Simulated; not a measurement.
Cost of a DFT run on Li4H4Rh

```yaml
crystal:
  lattice:
    - [-3.169, 3.169, 2.0565]
    - [6.338, -6.338, 4.113]
    - [3.169, 3.169, -2.0565]
  atoms:
    - { symbol: Li, position: [0.7796073965, 0.1920128782, 0.1636331529] }
    - { symbol: Li, position: [0.7796073965, 0.6920128782, 0.1636331529] }
    - { symbol: Li, position: [0.6159742435, 0.3898036982, 0.39558164] }
    - { symbol: Li, position: [0.6159742435, 0.8898036982, 0.39558164] }
    - { symbol: Li, position: [0.2203926035, 0.3079871218, 0.8363668471] }
    - { symbol: Li, position: [0.2203926035, 0.8079871218, 0.8363668471] }
    - { symbol: Li, position: [0.3840257565, 0.1101963018, 0.60441836] }
    - { symbol: Li, position: [0.3840257565, 0.6101963018, 0.60441836] }
    - { symbol: H, position: [0.7372230156, 0.0323880499, 0.8019991155] }
    - { symbol: H, position: [0.7372230156, 0.5323880499, 0.8019991155] }
    - { symbol: H, position: [0.9352239002, 0.3686115078, 0.6724469158] }
    - { symbol: H, position: [0.9352239002, 0.8686115078, 0.6724469158] }
    - { symbol: H, position: [0.2627769844, 0.4676119501, 0.1980008845] }
    - { symbol: H, position: [0.2627769844, 0.9676119501, 0.1980008845] }
    - { symbol: H, position: [0.0647760998, 0.1313884922, 0.3275530842] }
    - { symbol: H, position: [0.0647760998, 0.6313884922, 0.3275530842] }
    - { symbol: Rh, position: [0.0, 0.0, 0.0] }
    - { symbol: Rh, position: [0.0, 0.5, 0.0] }
kpoints:
  mp_grid: { grid: [8, 4, 6] }
scf:
  occupations: { method: fermi_dirac, width: 0.05 }
hamiltonian:
  xc: pbe
  pseudopotentials: { kind: paw }
output:
  forces: true
  efg:
    quadrupole_moments_barn: { Li: -0.0401, H: 0.00285783 }
    contact_densities: true
  core_levels: { shells: { Rh: "3d" }, counted_from: fermi_level, add_spin: always }
```

```sh
dft run input.yaml --threads 1 --pin off --max-ram 2560MiB --backend cpu --events-out ev --progress --plain --runs-dir out
```

It runs on 1 thread of Arm Neoverse V2 (aarch64; 8 cores open to the job, memory cap 2.5 GiB, no GPU), a shared host with a load of 0.6 a core.

(1) Estimate the wall time and the peak memory.

Results:

(1) About 2.5 min of wall time (2.5 min of CPU time) and 1.4 GiB. The run holds 66 valence electrons in 51 bands, about 3257 plane waves a k-point and 100 irreducible k-points, and took 7 SCF iterations for the ground state, and 1 further spin-resolved or lower-symmetry cells with a core hole. Times on a shared host vary by tens of per cent.
